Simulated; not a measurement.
# BO: from a trial structure to a relaxed crystal

Method: DFT PBE, scalar-relativistic, plane waves, PAW. Cutoff 420 eV, Γ-centred k mesh, Gaussian smearing, no spin polarisation in the final step.

The start puts BO on the FeSi (B20) structure type (P2_13, No. 198), with B in place of Fe, O in place of Si, at a guessed volume.

```
B O
1.0
     3.72627    0.00000    0.00000
     0.00000    3.72627    0.00000
     0.00000    0.00000    3.72627
B O
4 4
Direct
  0.13400 0.13400 0.13400
  0.36600 0.86600 0.63400
  0.63400 0.36600 0.86600
  0.86600 0.63400 0.36600
  0.84450 0.84450 0.84450
  0.65550 0.15550 0.34450
  0.34450 0.65550 0.15550
  0.15550 0.34450 0.65550
```

Steps on the 6×6×6 mesh (8 atoms). 12 of 22 steps are shown, and the free energy counts from the last. Trial steps that were taken back and renewals of the plane-wave basis can be among the rows.

```
step  ΔF (meV/atom) V (Å³/atom) P (GPa) largest force component (eV/Å)
   1         1450.7         6.47    22.35                           0.460
   3         1193.3         7.87   -16.58                           2.100
   5          465.3         9.18   -29.81                           2.400
   7          120.8         8.82     4.21                           0.686
   9          101.8         8.43     0.30                           0.045
  11           58.5         8.42     6.33                           0.007
  12           41.8         9.08     3.11                           0.108
  14           36.3        10.23    -1.79                           0.222
  16           35.9        10.36    -0.07                           0.009
  18            7.0        10.86     1.27                           0.018
  20            8.1        11.53    -0.01                           0.040
  22            0.0        11.63     0.31                           0.005
```

A final relaxation ran on a 8×8×8 mesh. The relaxed crystal, P2_13 (No. 198):

```
B O
1.0
     4.56080    0.00000    0.00000
     0.00000    4.56080    0.00000
     0.00000    0.00000    4.56080
B O
4 4
Direct
  0.95707 0.95707 0.95707
  0.54293 0.04293 0.45707
  0.45707 0.54293 0.04293
  0.04293 0.45707 0.54293
  0.79398 0.79398 0.79398
  0.70602 0.20602 0.29398
  0.29398 0.70602 0.20602
  0.20602 0.29398 0.70602
```

```json
{
  "Volume per atom": "11.9 Å³",
  "Density": "1.9 g/cm³",
  "Energy over the elements": "0.08 eV/atom",
  "Gap on the 8×8×8 mesh": "0 eV (a metal)"
}
```

The zero of energy is the elements' standard structures at the same level (O₂ as a molecule); no fitted shifts are applied.

The final run used a 8×8×8 mesh on its 8-atom cell and 0.10 eV smearing. For metals, differences of a few meV/atom aren't resolved. Weakly bound directions are ill-defined at this level, which has no dispersion term.

A structure relaxed within its symmetry needn't be a true minimum.

Cost: 3 runs of about 3.9 core-minutes in all, on Intel Xeon Platinum 8259CL (Skylake/Cascade Lake) (shared hosts).